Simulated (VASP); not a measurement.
Here is a VASP 6.6.1 calculation.

File INCAR:

```
  PREC = Accurate
  ENCUT = 520
  EDIFF = 1E-7
  ISMEAR = -1
  SIGMA = 0.1
  LREAL = F
  LASPH = T
  NELM = 60
  ALGO = Fast
  ISIF = 2
  LWAVE = F
  LCHARG = F
  GGA = RE
  LUSE_VDW = T
  AGGAC = 0.0
```

File KPOINTS:

```
regular mesh
0
Gamma
  9 9 7
```

POSCAR

```
AlRu
2.8507
    1.000003834146      0.000000000000      0.000000000000
    0.000000000000      1.000003834146      0.000000000000
    0.000000000000      0.000000000000      1.356168162206
Al Ru
1 1
Direct
    0.5000000000      0.5000000000      0.5000000000
    0.0000000000      0.0000000000      0.0000000000
```

Potentials or basis: VASP PAW PBE potentials, release 54 (Al, Ru_pv).

Launch:

```bash
$ cat potpaw_PBE.54/Al/POTCAR potpaw_PBE.54/Ru_pv/POTCAR > POTCAR
$ mpirun -np 1 vasp_std > vasp.out
```

(1) What does it give for the pressure?

(2) What does it give for the band gap on the k mesh?

## Answers

(1) -12.3 GPa.

(2) none (metal or under the smearing width).

Caveat: the PAW data sets were made with another functional, which shifts forces and pressure a little.

Time and hardware: the vdW-DF single point behind this (2 atoms in its input) needed 51 s of wall time on one MPI rank of AMD EPYC 7R43 (Zen 3). The host was shared, so the time is rough.
